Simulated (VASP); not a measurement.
**Mn3B4: relaxation of cell and atoms with PBE**

Mn3B4:

```
Mn B
1.0
     4.30262    0.00000    0.00000
    -2.15131    3.72618    0.00000
     0.00000    0.00000    4.36922
Mn B
3 4
Direct
  0.50000 0.00000 0.50000
  0.00000 0.50000 0.50000
  0.50000 0.50000 0.50000
  0.33333 0.66667 0.17059
  0.33333 0.66667 0.82941
  0.66667 0.33333 0.82941
  0.66667 0.33333 0.17059
```

The cell was built by a generator and needn't be a form met in nature.

| Quantity | Value |
| --- | --- |
| Program | VASP 6.6.1 |
| Task | relaxation of cell and atoms |
| Functional | PBE |
| Potentials or basis | VASP PAW PBE potentials, release 64 (Mn_pv, B) |
| Cutoff | 520 eV |
| k mesh | 5 × 5 × 4 |
| Occupations | gaussian, width 0.15 eV |
| Spin | collinear spin, ferromagnetic start |
| Starting moments | [4.0, 4.0, 4.0, 0.0, 0.0, 0.0, 0.0] μB |
| Further INCAR settings | PREC = Normal; ALGO = Fast; EDIFF = 0.0001; IBRION = 2; EDIFFG = -0.08; NSW = 24; ISIF = 3 |

* Relaxed volume: 12.68 Å³/atom
* Relaxed cell: a = 4.570 Å, b = 4.570 Å, c = 4.905 Å, α = 90.00°, β = 90.00°, γ = 120.00°
* Space group after relaxing (to 0.05 Å): P6/mmm (No. 191)
* Energy gained by relaxing: 523.7 meV/atom
* Ionic steps: 6
* Pressure after relaxing: -0.1 GPa
* Largest force after relaxing: 0.070 eV/Å
* Band gap on the k mesh: none (metal or under the smearing width)
* Net moment: 0.00 μB per cell
* Valence electrons inside the program's atomic spheres: Mn 12.12; B 1.80

Forces in eV/Å, atoms in the order of the input:
```
Mn   0.000  0.000  0.000
Mn   0.000  0.000  0.000
Mn   0.000  0.000  0.000
B    0.000  0.000  0.070
B    0.000  0.000 -0.070
B    0.000  0.000 -0.070
B    0.000  0.000  0.070
```

Stress tensor (GPa, compression positive):
```
-0.57  0.00  0.00
 0.00 -0.57  0.00
 0.00  0.00  0.83
```

The path:
| step | energy change (eV) | largest force (eV/Å) | pressure (GPa) | volume (Å³) |
| --- | --- | --- | --- | --- |
| 1 | 0.0000 | 0.5476 | 67.36 | 70.05 |
| 2 | 0.6527 | 0.1693 | -25.52 | 121.34 |
| 3 | -3.3541 | 0.0561 | -1.07 | 89.57 |
| 4 | -3.6650 | 0.0751 | -0.74 | 89.15 |
| 5 | -3.6625 | 0.0728 | 2.00 | 88.18 |
| 6 | -3.6656 | 0.0697 | -0.11 | 88.74 |

Final structure:
```
Mn B
1.0
     4.57036    0.00000    0.00000
    -2.28518    3.95805    0.00000
     0.00000    0.00000    4.90539
Mn B
3 4
Direct
  0.50000 0.00000 0.50000
  0.00000 0.50000 0.50000
  0.50000 0.50000 0.50000
  0.33333 0.66667 0.16731
  0.33333 0.66667 0.83269
  0.66667 0.33333 0.83269
  0.66667 0.33333 0.16731
```

Levels at points of the mesh, in eV from the Fermi level:
Spin up:
```tsv
k point	band 22	band 23	band 24	band 25	band 26	band 27	band 28	band 29	band 30	band 31
(0.00, 0.00, 0.00)	-1.68	-1.23	0.77	0.77	0.85	0.88	0.88	0.94	0.94	2.14
(0.00, 0.00, 0.50)	-1.79	-1.44	-1.44	-1.28	0.73	0.73	0.85	0.91	0.91	2.66
```
Spin down:
| k point | band 23 | band 24 | band 25 | band 26 | band 27 | band 28 | band 29 | band 30 |
| --- | --- | --- | --- | --- | --- | --- | --- | --- |
| (0.00, 0.00, 0.00) | -1.23 | 0.77 | 0.77 | 0.85 | 0.88 | 0.88 | 0.94 | 0.94 |
| (0.00, 0.00, 0.50) | -1.45 | -1.45 | -1.28 | 0.73 | 0.73 | 0.85 | 0.91 | 0.91 |

Run time: 85 s on 4 MPI ranks on Intel(R) Xeon(R) Platinum 8488C (Sapphire Rapids), on a shared host, peak memory 0.18 GiB a rank.

Caveat: the starting moments collapsed, and a magnetic state may lie lower; the volume moved by over 15 % at a fixed basis, so the end points are rough.
